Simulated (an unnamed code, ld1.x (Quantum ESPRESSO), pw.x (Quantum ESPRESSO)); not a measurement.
Equation-of-state test of one RRKJ potential (niobium)

Nb, norm-conserving RRKJ (Kleinman–Bylander form), made with ld1.x (Quantum ESPRESSO) 7.5 (PBE, scalar-relativistic). Core [Kr], reference 4d4 5s1 5p0. Waves: 5p (bound, empty): rc 3.05 bohr; 4d (bound): rc 2.75 bohr; 5s (bound): rc 2.90 bohr. Local part: the s channel. Core correction: a·sin(br)/r model core inside 2.75 bohr. rho0 = 0.005.

Atomic tests: cutoffs needed: 21 Ry and 25 Ry (the cutoffs (Ry, on a coarse ladder) from which the occupation-weighted sum of valence levels, in a spherical-Bessel basis at the reference potential, stays within 10 and 1 mRy of its value at 400 Ry); ghost test: no extra level below or beside the all-electron valence levels (p, d, s, f tested) (spherical-Bessel basis up to 400 Ry, 20 bohr box); largest excitation error: -174 meV (all-electron minus pseudo) for 4d2 5s0 5p0, out of 7 test configurations.

Crystal test: fcc Nb in pw.x 7.5, no spin, 13³ k-points, Fermi–Dirac smearing 0.01 Ry, cutoffs 50/200 Ry. The reference is all-electron LAPW (unnamed code) with the same functional, mesh and smearing; V0 and B0 come from Birch–Murnaghan fits to the pressures at five volumes. Errors are pseudo minus all-electron; Δ is the rms difference of the E(V) curves that follow from these fits, minima aligned, over ±6 % about the mean V0. Mesh and smearing are coarse, so the numbers serve the comparison and aren't converged zero-temperature values; the lattice is a test structure that the element need not adopt.

| V (Å³/atom) | P all-electron (GPa) | P pseudo (GPa) |
| --- | --- | --- |
| 17.835 | 9.53 | 23.09 |
| 18.305 | 4.63 | 17.16 |
| 18.774 | 0.27 | 11.84 |
| 19.243 | -3.60 | 7.07 |
| 19.713 | -7.05 | 2.81 |

All-electron: a0 = 4.221 Å (V0 = 18.81 Å³/atom), B0 = 163.2 GPa.

Pseudopotential: mean pressure error (GPa): +11.64. The pressure does not cross zero within the volumes sampled, so no fit is given. The largest radius (3.05 bohr) exceeds half the bond length (2.82 bohr), so the spheres overlap, which is one possible source of error among others. This is a poor potential for the solid.

Problem. At the middle volume, how do free energy and pressure move when the wave cutoff is lowered (ecutrho kept at four times it)?

Solution.

| cutoff (Ry) | shift of F (meV/atom) | shift of P (GPa) |
| --- | --- | --- |
| 22 | +16.1 | -1.52 |
| 30 | +2.4 | -0.09 |
| 40 | +0.2 | -0.00 |

The run at the middle volume (84 k-points, 7 iterations) took about 3.6 s on one core of a shared host (Neoverse-V2, 96 threads, 742 GiB, load 15).
